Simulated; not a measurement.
Input of a run:

input.yaml

```yaml
crystal:
  lattice:
    - [0.0, 3.31059896, 3.31059896]
    - [3.31059896, 0.0, 3.31059896]
    - [3.31059896, 3.31059896, 0.0]
  atoms:
    - { symbol: Pd, position: [0.0, 0.0, 0.0] }
    - { symbol: Te, position: [0.25, 0.25, 0.25] }
hamiltonian:
  xc: pbesol
  pseudopotentials: { kind: paw_fr }
magnetization:
  noncollinear: true
  spin_orbit: true
kpoints:
  mp_grid: { grid: [7, 7, 7] }
  band_path:
    path:
      - [[0.0, 0.0, 0.0], [0.5, 0.0, 0.5], [0.5, 0.25, 0.75], [0.375, 0.375, 0.75], [0.0, 0.0, 0.0], [0.5, 0.5, 0.5], [0.625, 0.25, 0.625], [0.5, 0.25, 0.75], [0.5, 0.5, 0.5], [0.375, 0.375, 0.75]]
      - [[0.625, 0.25, 0.625], [0.5, 0.0, 0.5]]
    npoints: 14
scf:
  occupations: { method: fermi_dirac, width: 0.05 }
  n_extra_bands: 6
output:
  forces: true
  stress: true
  eigenvalues: true
  fatbands: false
```

Potentials or basis: built-in PAW.

Launch:

```sh
$ dft run input.yaml --threads 2 --pin off --max-ram 5632MiB --backend cpu --events-out ev --progress --plain --runs-dir out
```

(1) What does it give for the band gap on the k mesh?

(2) What does it give for the pressure?

Answers

(1) none (metal or under the smearing width).

(2) -11.1 GPa.

Caveat: the PAW data sets come from PBE, with cores solved anew for the run's functional, which leaves a small shift of forces and pressure.

The PBEsol band structure with spin-orbit coupling behind this (2 atoms in its input) needed 36 s of wall time on 2 threads of Arm Neoverse V1, with a peak memory of 0.66 GiB. The host was shared, so the time is rough. The program was a development build.
